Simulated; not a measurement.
# B2Pd5: a short molecular-dynamics run

What does B2Pd5 do over 8 steps of 1 fs at constant energy, with velocities drawn for 900 K? The cell is a distorted structure of 14 atoms, taken as it stands, without a relaxation.

Program: an electronic-structure code. Level of theory: DFT PBE, plane waves, PAW, scalar-relativistic, no spin polarisation. These are calculated values, not measurements.

## 1. The structure to begin with

The cell holds 14 atoms (B4Pd10): a = 4.701 Å, b = 6.749 Å, c = 5.397 Å, α = 85.02°, β = 90.30°, γ = 113.61°.

As a file:

```xyz
14
Lattice="-0.1353 4.6994 -0.0031 6.2586 -2.5243 0.0895 0.5758 -0.0150 -5.3662" Properties=species:S:1:pos:R:3 pbc="T T T"
Pd    2.9607    2.7260   -3.9533
Pd    3.8868    0.3559   -4.3993
Pd    3.5950   -0.4682   -1.6067
Pd    2.7116    1.9448   -0.8217
Pd    1.6658    0.3018   -3.1549
Pd    5.4954   -1.9436   -4.5704
Pd    5.5733    1.9250   -2.1096
Pd    0.9700   -0.3389   -0.3972
B     2.1979    1.2745   -4.8960
B     5.1373   -1.2825   -3.0094
B     5.0483    0.7898   -0.5799
B     1.3883    3.0739   -2.2902
Pd    6.2800    0.1410   -3.8726
Pd    6.1662   -0.4814   -1.3713
```

## 2. Dynamics

input.yaml

```yaml
crystal:
  lattice:
    - [-0.135312, 4.699369, -0.003097]
    - [6.258601, -2.524315, 0.08953]
    - [0.575842, -0.014955, -5.366169]
  atoms:
    - { symbol: Pd, position: [0.80921, 0.422172, 0.743288] }
    - { symbol: Pd, position: [0.375368, 0.552891, 0.828829] }
    - { symbol: Pd, position: [0.19694, 0.550284, 0.308484] }
    - { symbol: Pd, position: [0.646689, 0.432525, 0.159975] }
    - { symbol: Pd, position: [0.181947, 0.215675, 0.591422] }
    - { symbol: Pd, position: [0.018285, 0.79886, 0.865032] }
    - { symbol: Pd, position: [0.87935, 0.872044, 0.407164] }
    - { symbol: Pd, position: [0.007698, 0.148113, 0.076484] }
    - { symbol: B, position: [0.422348, 0.275959, 0.916748] }
    - { symbol: B, position: [0.143145, 0.771158, 0.573586] }
    - { symbol: B, position: [0.602743, 0.808499, 0.121213] }
    - { symbol: B, position: [0.762256, 0.198768, 0.429665] }
    - { symbol: Pd, position: [0.541207, 0.94729, 0.737157] }
    - { symbol: Pd, position: [0.419096, 0.969323, 0.271482] }
kpoints:
  mp_grid: { grid: [4, 3, 3] }
magnetization:
  spin_polarized: false
scf:
  occupations: { method: gaussian, width: 0.1 }
  max_iter: 2.5
hamiltonian:
  pseudopotentials: { kind: paw }
  xc: pbe
basis:
  ecutwfc: 420
md:
  timestep: 1.0
  n_steps: 8
  ensemble: nve
  temperature: 900.0
  initial_velocities: maxwell_boltzmann
  seed: 279934
```

The run is started by

```sh
$ dft run input.yaml --threads 2 --pin off --max-ram 2560MiB --backend cpu --events-out ev --progress --plain --runs-dir out
```

Before running it: what results should come out? Wanted: outcome.

**Answer**, as computed:

```
quantity    value
 outcome  refused
```

No trajectory came of this input.

Run time: the run behind this (14 atoms in its input) lasted 0.01 s of wall time on 2 threads of Arm Neoverse V2. The host was shared, and the program was a development build.
